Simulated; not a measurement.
## Trial structures of SbSe2: starts and ends

All numbers below come from DFT PBE, scalar-relativistic, plane waves, PAW. Settings: cutoff 420 eV, Γ-centred meshes spaced at most about 0.3 Å⁻¹, and about 0.25 Å⁻¹ or finer for metals (2π included), Gaussian smearing. No spin polarisation in the final relaxations.

Each guess was relaxed in cell and atoms at zero pressure, within the symmetry of its start. All energies are static (0 K, no zero-point motion). Coordination counts Se atoms around Sb (those within 1.25 times the shortest such distance or 1.15 times the sum of covalent radii; a plus sign parts nearer from farther groups; the shortest distance is added where it is long for a bond).

| guess | made from | start group | V start (Å³/atom) | end group | V end (Å³/atom) | coordination at the end | gap on mesh (eV) | E over the lowest end (meV/atom) |
| --- | --- | --- | --- | --- | --- | --- | --- | --- |
| 1 | random cell | F-43m | 32.2 | ? | ? | ? | ? | ? |
| 2 | DyH2 type | Fm-3m | 24.6 | Fm-3m (fluorite) | 27.5 | Sb 8 | 0 | 269 |
| 3 | TaS2 type | P-3m1 | 27.6 | P-3m1 (cadmium iodide) | 28.9 | Sb 6 | 0 | 0 |
| 4 | AgI2 type | P-4m2 | 30.3 | P-4m2 | 33.5 | Sb 4 | 0 | 202 |
| 5 | Ga2Cu type | P4/mmm | 26.3 | P4/mmm | 27.3 | Sb 8 from 3.1 Å | 0 | 217 |
| 6 | GdS2 type | Fd-3m | 23.6 | Fd-3m | 23.2 | Sb 12 from 3.4 Å | 0 | 756 |
| 7 | random cell | P6mm | 19.8 | P6mm | 26.1 | Sb 6 | 0 | 455 |

Guess 1 as it starts:

```cif
data_structure
_symmetry_space_group_name_H-M 'F-43m'
_symmetry_Int_Tables_number 216
_cell_length_a 7.2851
_cell_length_b 7.2851
_cell_length_c 7.2851
_cell_angle_alpha 90.000
_cell_angle_beta 90.000
_cell_angle_gamma 90.000
_cell_volume 386.63
loop_
_atom_site_label
_atom_site_type_symbol
_atom_site_symmetry_multiplicity
_atom_site_Wyckoff_symbol
_atom_site_fract_x
_atom_site_fract_y
_atom_site_fract_z
_atom_site_occupancy
Sb1 Sb 4 b 0.50000 0.00000 0.00000 1
Se1 Se 4 a 0.00000 0.00000 0.00000 1
Se2 Se 4 c 0.25000 0.25000 0.25000 1
```

**Question.** Fill in the missing row: what does this guess relax into, and where does it rank?

**Answer.** It ends in space group F-43m (No. 216), with a = 6.872 Å, 27.0 Å³/atom and no gap. It lies 0.56 eV/atom over the lowest end, above guess 7 and below guess 6. Counting Se atoms around Sb, this end has Sb 4+6 and the lowest (guess 3) has Sb 6.

```cif
data_structure
_symmetry_space_group_name_H-M 'F-43m'
_symmetry_Int_Tables_number 216
_cell_length_a 6.8717
_cell_length_b 6.8717
_cell_length_c 6.8717
_cell_angle_alpha 90.000
_cell_angle_beta 90.000
_cell_angle_gamma 90.000
_cell_volume 324.49
loop_
_atom_site_label
_atom_site_type_symbol
_atom_site_symmetry_multiplicity
_atom_site_Wyckoff_symbol
_atom_site_fract_x
_atom_site_fract_y
_atom_site_fract_z
_atom_site_occupancy
Sb1 Sb 4 b 0.50000 0.00000 0.00000 1
Se1 Se 4 a 0.00000 0.00000 0.00000 1
Se2 Se 4 c 0.25000 0.25000 0.25000 1
```

The zero of energy is the elements' standard structures at the same level; no fitted shifts are applied.

**Question.** Is the lowest end bound against the elements?

**Answer.** Yes: its formation energy is −0.15 eV/atom. A negative formation energy is needed for stability but isn't enough: competing phases decide.

Weakly bound directions are ill-defined at this level, which has no dispersion term (P-3m1, P-4m2, P6mm), and this can change margins and order among such cells. Spin–orbit coupling, which can matter for Sb, is left out. In P-3m1, P-4m2, P4/mmm, Fm-3m, P6mm and others an odd number of electrons in the primitive cell allows no gap without spin; a larger cell or a magnetic state could open one. A magnetic state wasn't ruled out in cells without spin, among them Fm-3m, F-43m. The reference form of Se is held partly by dispersion forces, which this level lacks. Cells relaxed within their symmetry can be saddle points. A lower structure may well exist outside this small set. Some types were kept out of the candidates beforehand, so the set may lack a known form.

Time and hardware: 7 of the runs behind this (PBE cell relaxation; inputs of 3 to 6 atoms) took 38 s to 3.9 min of wall time each (median 94 s), on one thread of Arm Neoverse V1. Launch command: `dft run input.yaml --threads 1 --pin off --max-ram 2560MiB --backend cpu --events-out ev --progress --plain --runs-dir out`. The hosts were shared, and the program was a development build.
